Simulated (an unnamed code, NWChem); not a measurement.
**A small benchmark: dipole moment**

8 molecules with oxygen; the dipole moment in D, computed less measured. Shapes, held fixed at every level: PBE0-D4/def2-TZVP. No vibrational averaging. Dipoles are compared by magnitude; molecules under 1 D, whose direction can flip, are left out. Programs: unnamed code, NWChem 7.3.0. Measured values: NIST CCCBDB.

Levels: A = PBE-D4/def2-TZVPP; B = r2SCAN-D4/def2-TZVPP; C = B3LYP/6-31G* (spherical functions); D = wB97M-V/def2-TZVPP.

```tsv
molecule	measured	A	B	C	D
H2O (water)	1.85	+0.04	+0.08	+0.22	+0.09
SO2 (sulfur dioxide)	1.63	-0.09	-0.05	+0.08	+0.17
CHFO (formyl fluoride)	2.02	-0.07	+0.02	-0.05	+0.09
C2H2O (ethenone)	1.42	-0.09	-0.01	-0.02	-0.02
SO2F2 (sulfuryl fluoride)	1.12	-0.01	+0.02	+0.06	+0.04
CH4O (methanol)	1.70	-0.14	-0.10	-0.04	-0.06
C2H4O (oxirane)	1.89	-0.19	-0.11	+0.01	-0.01
C3H6O (acetone)	2.88	-0.02	+0.09	-0.09	+0.11
```

Task: Which level does best on this set, which worst, and which err to one side?

Result: 
```csv
level,kind,mean error,mean absolute error,worst case
PBE-D4/def2-TZVPP,GGA,-0.071,0.081,C2H4O
r2SCAN-D4/def2-TZVPP,meta-GGA,-0.008,0.060,C2H4O
B3LYP/6-31G* (spherical functions),global hybrid,+0.021,0.071,H2O
wB97M-V/def2-TZVPP,range-separated hybrid,+0.051,0.074,SO2
```

On this set r2SCAN-D4/def2-TZVPP has the smallest mean absolute error and PBE-D4/def2-TZVPP the largest. Without C2H4O the largest would be that of wB97M-V/def2-TZVPP. PBE-D4/def2-TZVPP is too low in 7 of 8. The smallest two are near a tie. The largest two are near a tie. The set is small.

The unnamed code was a development build.
